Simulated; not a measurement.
The calculation used an electronic-structure code, DFT PBE, scalar-relativistic, plane waves, PAW. Settings: cutoff 420 eV, Γ-centred meshes spaced at most about 0.3 Å⁻¹, and about 0.25 Å⁻¹ or finer for metals (2π included), Gaussian smearing. No spin polarisation.

These are static total energies at zero pressure.

Two forms of AlBSb3P2 were relaxed alike.

1.

Space group P3m1 (No. 156). a = 3.359 Å, b = 3.359 Å, c = 15.202 Å, α = 90.00°, β = 90.00°, γ = 120.00°
```tsv
atom	site	symmetry	x	y	z
Al	1a	3m.	0.0000	0.0000	0.0567
B	1b	3m.	0.3333	0.6667	0.2568
Sb	1c	3m.	0.6667	0.3333	0.4972
Sb	1b	3m.	0.3333	0.6667	0.9051
Sb	1a	3m.	0.0000	0.0000	0.7163
P	1b	3m.	0.3333	0.6667	0.3872
P	1a	3m.	0.0000	0.0000	0.2167
```

2.

Space group Amm2 (No. 38). a = 3.339 Å, b = 3.445 Å, c = 27.206 Å, α = 90.00°, β = 90.00°, γ = 90.00°
```tsv
atom	site	symmetry	x	y	z
Al	2b	mm2	0.5000	0.0000	0.1162
B	2a	mm2	0.0000	0.5000	0.2151
Sb	2b	mm2	0.5000	0.0000	0.3258
Sb	2b	mm2	0.5000	0.5000	0.4265
Sb	2b	mm2	0.5000	0.5000	0.0381
P	2b	mm2	0.5000	0.5000	0.2553
P	2a	mm2	0.0000	0.0000	0.1751
```

Question: Which is lower in energy, and by how much?

Answer: Cell 2 is lower, by 146 meV/atom. Cell 1 has space group P3m1 (No. 156), 21.2 Å³/atom and no gap on its mesh; cell 2 has space group Amm2 (No. 38), 22.4 Å³/atom and no gap. Counting Al, B or Sb atoms around P (for each partner element, those within 1.25 times its shortest distance or 1.15 times the sum of covalent radii, where it is the nearest in units of that sum or under 1.3), cell 1 and cell 2 both have P 4. Even the lower one lies +0.05 eV/atom against the reference forms of the elements (uncorrected), so neither is stable at this level. Origin: cell 1, invented; cell 2, invented, then shaken at random and relaxed again.

No dispersion correction is applied, so the spacing and binding between layers, chains or molecules are poorly described (P3m1), and this can change margins and order among such cells. Spin–orbit coupling, which can matter for Sb, is left out. In P3m1, Amm2 an odd number of electrons in the primitive cell allows no gap without spin; a larger cell or a magnetic state could open one. Cells relaxed within their symmetry can be saddle points.
